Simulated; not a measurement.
BeS (wurtzite) (r2SCAN geometry), in the program:

```xyz
4
Lattice="3.4341 0.0000 0.0000 -1.7171 2.9740 0.0000 0.0000 0.0000 5.6604" Properties=species:S:1:pos:R:3 pbc="T T T"
Be    0.0000    1.9827    0.0029
Be    1.7171    0.9913    2.8331
S     0.0000    1.9827    2.1198
S     1.7171    0.9913    4.9499
```

G0W0@PBE with 93 empty bands, a screening cutoff of 80 eV and a 6×6×2 mesh (PAW, contour deformation) gives 4.810 eV over the mesh points, from a PBE gap of 3.686 eV; it sums over 101 bands with 99 plane waves in the screening and a wave cutoff of 420 eV. No extrapolation in bands, cutoff or mesh was made for G0W0. Values at 0 K without nuclear motion; spin polarisation is off, and the phase may be a hypothetical one.

(1) Another run gave a Kohn-Sham gap of 3.686 eV and a G0W0 gap of 4.998 eV, summing over 225 bands with 233 plane waves in the screening and a wave cutoff of 420 eV. What was changed?

(2) Estimate the gap with mesh 6×6×4.

(3) Another run gave a Kohn-Sham gap of 3.686 eV and a G0W0 gap of 5.092 eV, summing over 407 bands with 391 plane waves in the screening and a wave cutoff of 420 eV. What was changed?

## Answers

(1) Empty bands 217, screening cutoff 140 eV. The counts of bands and plane waves show that both rose or fell; the cutoff follows only within a few eV.

(2) 4.805 eV (-0.005 eV), from a Kohn-Sham gap of 3.686 eV.

(3) Empty bands 399, screening cutoff 210 eV. The counts of bands and plane waves show that both rose or fell; the cutoff follows only within a few eV.

Time and hardware: 4 timed runs behind this (inputs of 4 atoms) needed 14 s to 4 min of wall time each, on 2 threads (processor not recorded). Launch command: `dft run input.yaml --threads 2 --pin off --max-ram 3686MiB --backend cpu --events-out ev --progress --plain --runs-dir out`. The program was a development build.
